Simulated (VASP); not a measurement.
A run of VASP 6.6.1 is set up as follows.

File POSCAR:

```
AgI
1.0
    0.0000000000      3.0625534569      3.0625534569
    3.0625534569      0.0000000000      3.0625534569
    3.0625534569      3.0625534569      0.0000000000
Ag I
1 1
Direct
    0.0000000000      0.0000000000      0.0000000000
    0.5000000000      0.5000000000      0.5000000000
```

Contents of INCAR.step1:

```
SYSTEM = AgI
ALGO = Normal
EDIFF = 1E-5
ENCUT = 520
GGA = PE
ISIF = 2
ISMEAR = 0
LASPH = .True.
LCHARG = .False.
LREAL = .False.
LWAVE = .True.
NBANDS = 16
NELM = 100
PREC = Accurate
SIGMA = 0.01
```

File INCAR.step2:

```
SYSTEM = AgI
AEXX = 0.75
ALGO = Normal
EDIFF = 1E-7
ENCUT = 520
GGA = PE
HFRCUT = -1
ISIF = 2
ISMEAR = 0
ISTART = 1
LASPH = .True.
LCHARG = .False.
LHFCALC = .True.
LREAL = .False.
LWAVE = .False.
NBANDS = 16
NELM = 100
PREC = Accurate
PRECFOCK = Normal
SIGMA = 0.01
```

The input KPOINTS:

```
k-points
0
Gamma
  4 4 4
  0 0 0
```

Potentials or basis: VASP PAW PBE potentials, release 64 (Ag, I).

Launch:

```bash
$ cat potpaw_PBE.64/Ag/POTCAR potpaw_PBE.64/I/POTCAR > POTCAR
$ cp INCAR.step1 INCAR
$ mpirun -np 1 vasp_std > vasp.out
$ cp INCAR.step2 INCAR
$ mpirun -np 1 vasp_std > vasp.out
```

Task: Estimate the band gap on the k mesh.

Result: 6.52 eV, indirect (least direct gap 7.98 eV).

Task: What does it give for the pressure?

Result: 0.2 GPa.

Caveat: the k mesh is coarse (spacing up to 0.44 Å⁻¹), so the values aren't converged; the PAW data sets were made with another functional, which shifts forces and pressure a little; spin-orbit coupling is left out, which moves the levels of the heavy elements. A k mesh can miss the band edges.

Time and hardware: the VASP run behind this (2 atoms in its input) took 11 min on one MPI rank of AMD EPYC 9R45 (Zen 5). The host was shared with other jobs, which can slow a run.
